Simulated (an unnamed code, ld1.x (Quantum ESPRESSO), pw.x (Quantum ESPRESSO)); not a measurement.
# beryllium: does the RRKJ potential hold in the solid?

Be, norm-conserving RRKJ (Kleinman–Bylander form), made with ld1.x (Quantum ESPRESSO) 7.5 (PBE, scalar-relativistic). Core [He], reference 2s2 2p0. Waves: 2p (bound, empty): rc 4.20 bohr; 3d channel at 0.05 Ry: rc 4.50 bohr; 2s (bound): rc 1.50 bohr. Local part: the s channel. Core correction: a·sin(br)/r model core inside 1.35 bohr. rho0 = 0.01.

Atomic tests: cutoffs needed: 10 Ry and 30 Ry (the cutoffs (Ry, on a coarse ladder) from which the occupation-weighted sum of valence levels, in a spherical-Bessel basis at the reference potential, stays within 10 and 1 mRy of its value at 400 Ry); ghost test: no extra level below or beside the all-electron valence levels (p, d, s, f tested) (spherical-Bessel basis up to 400 Ry, 20 bohr box); largest excitation error: -246 meV (all-electron minus pseudo) for 2s0 2p1, out of 5 test configurations.

Crystal test: bcc Be in pw.x 7.5, no spin, 18³ k-points, Fermi–Dirac smearing 0.01 Ry, cutoffs 50/200 Ry. The reference is all-electron LAPW (unnamed code) with the same functional, mesh and smearing; V0 and B0 come from Birch–Murnaghan fits to the pressures at five volumes. Errors are pseudo minus all-electron; Δ is the rms difference of the E(V) curves that follow from these fits, minima aligned, over ±6 % about the mean V0. Mesh and smearing are coarse, so the numbers serve the comparison and aren't converged zero-temperature values; the lattice is a test structure that the element need not adopt.

All-electron: a0 = 2.501 Å (V0 = 7.82 Å³/atom), B0 = 122.0 GPa.

Question: How far does the potential miss the all-electron equation of state?

Answer: mean pressure error (GPa): -82.93. The pressure does not cross zero within the volumes sampled, so no fit is given. The largest radius (4.50 bohr) exceeds half the bond length (2.05 bohr), so the spheres overlap, which is one possible source of error among others. This is a poor potential for the solid. The pseudo pressure rises with volume over the whole range, a mechanical instability.

```csv
V (Å³/atom),P all-electron (GPa),P pseudo (GPa)
7.430,6.89,-86.30
7.625,3.27,-84.50
7.821,0.04,-82.61
8.017,-2.85,-80.65
8.212,-5.43,-78.66
```

Question: At the middle volume, how do free energy and pressure move when the wave cutoff is lowered (ecutrho kept at four times it)?

Answer:

| cutoff (Ry) | shift of F (meV/atom) | shift of P (GPa) |
| --- | --- | --- |
| 22 | +10.8 | -0.03 |
| 30 | +3.7 | -0.23 |
| 40 | +0.3 | -0.05 |

The run at the middle volume (195 k-points, 5 iterations) took about 3.1 s on one core of a shared host (Neoverse-V1, 32 threads, 247 GiB, load 11).
